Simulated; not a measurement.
Molecular dynamics on a 1×1×1 supercell (4 atoms) of NaSbTe2 (ordering on rocksalt), relaxed with r2SCAN. Forces come from PBEsol in a PAW code: constant energy and volume (NVE), velocities drawn at 1000 K, steps of 1 fs. Computed, non-magnetic; the trajectory is short and the cell small, so nothing here is a converged average. The structure comes from a prototype and may be hypothetical.

```yaml
crystal:
  lattice:
    - [2.2030253729, 1.2719172921, 7.5650008476]
    - [-2.2030253729, 1.2719172921, 7.5650008476]
    - [0.0, -2.5438345841, 7.5650008476]
  atoms:
    - { symbol: Na, position: [1.0, 0.0, 0.0] }
    - { symbol: Sb, position: [0.5, 0.5, 0.5] }
    - { symbol: Te, position: [0.2440719836, 0.2440719836, 0.2440719836] }
    - { symbol: Te, position: [0.7559280164, 0.7559280164, 0.7559280164] }
kpoints:
  mp_grid: { grid: [4, 4, 4] }
hamiltonian:
  xc: pbesol
scf:
  occupations: { method: fermi_dirac, width: 0.086 }
md:
  ensemble: nve
  temperature: 1000
  timestep: 1.0
  n_steps: 20
  initial_velocities: maxwell_boltzmann
  seed: 3990
```

Run as `dft run input.yaml --threads 4 --pin off --max-ram 3686MiB --backend cpu --events-out ev --progress --plain --runs-dir out`.

```
step  t (fs)  T (K)  free energy F from step 0 (meV/atom)  kinetic energy (meV/atom)  largest force (eV/Å)
   0       0   1000                                   0.0                       96.9                  0.08
   1       1    999                                   0.1                       96.8                  0.10
   2       2    997                                   0.3                       96.7                  0.12
   3       3    995                                   0.5                       96.4                  0.14
   4       4    991                                   0.8                       96.1                  0.16
   5       5    987                                   1.2                       95.7                  0.18
   6       6    983                                   1.7                       95.3                  0.20
   7       7    977                                   2.2                       94.7                  0.22
   8       8    971                                   2.8                       94.1                  0.25
   9       9    964                                   3.5                       93.5                  0.27
  10      10    957                                   4.2                       92.7                  0.29
  11      11    949                                   5.0                       92.0                  0.31
  12      12    940                                   5.8                       91.1                  0.33
  13      13    930                                   6.8                       90.2                  0.35
  14      14    920                                   7.7                       89.2                  0.37
  15      15    910                                   8.7                       88.2                  0.38
  16      16    899                                   9.8                       87.1                  0.40
  17      17    887                                  11.0                       86.0                  0.42
  18      18    875                                  12.2                       84.8                  0.44
  19      19    862                                  13.4                       83.6                  0.46
  20      20    849                                  14.7                       82.3                  0.47
```

The temperature goes from 1000 K to 849 K in 20 fs. The conserved energy stays within 0.00 meV an atom. 

Positions (Å) and forces (eV/Å) at step 20:
```
Na   2.049   1.282   7.509     0.151  -0.040   0.014
Sb  -0.014   0.003  11.318     0.009   0.014   0.273
Te  -0.059  -0.013   5.589     0.257   0.062  -0.395
Te   0.100   0.008  17.144    -0.417  -0.036   0.107
```

The PBEsol dynamics run behind this (4 atoms in its input) needed 74 s of wall time on 4 threads (processor not recorded). The program was a development build.
